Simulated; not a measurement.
GePd:

```
CELL_PARAMETERS angstrom
3.17167 0.00000 0.00000
0.00000 3.17167 0.00000
0.00000 0.00000 3.17167
ATOMIC_POSITIONS crystal
Ge 0.00000 0.00000 0.00000
Pd 0.50000 0.50000 0.50000
```

The cell was built by a generator and needn't be a form met in nature.

Base run:

- Program: an electronic-structure code
- Functional: RPBE
- Potentials or basis: built-in PAW
- Cutoff: 420 eV (not typed: the program's choice for these potentials)
- k mesh: 8 × 8 × 8
- Occupations: fermi-dirac, width 0.05 eV
- Spin: no spin polarisation

Its results: band gap on the k mesh none (metal or under the smearing width); pressure 3.4 GPa.

**Question.** After a change of settings the same cell gave: band gap on the k mesh none (metal or under the smearing width); pressure -6.1 GPa. Which change was it?
A. functional from RPBE to revPBE
B. functional from RPBE to PBEsol
C. functional from RPBE to BLYP
D. functional from RPBE to LDA

**Answer.** B.

PBEsol binds more tightly than RPBE, so the same cell stands under less pressure.

Caveats: the PAW data sets come from PBE, with cores solved anew for the run's functional, which leaves a small shift of forces and pressure.

Runs at the PBE level aren't shown here.

Wall time of the runs with 2 atoms in the input: PBEsol band structure, 1.3 s; RPBE band structure, 1.3 s; BLYP band structure, 1.4 s; LDA band structure, 1.6 s; revPBE band structure, 1.6 s. They ran on 2 threads of Arm Neoverse V2. Each time covers all that its run computed. The hosts were shared with other jobs. The program was a development build.
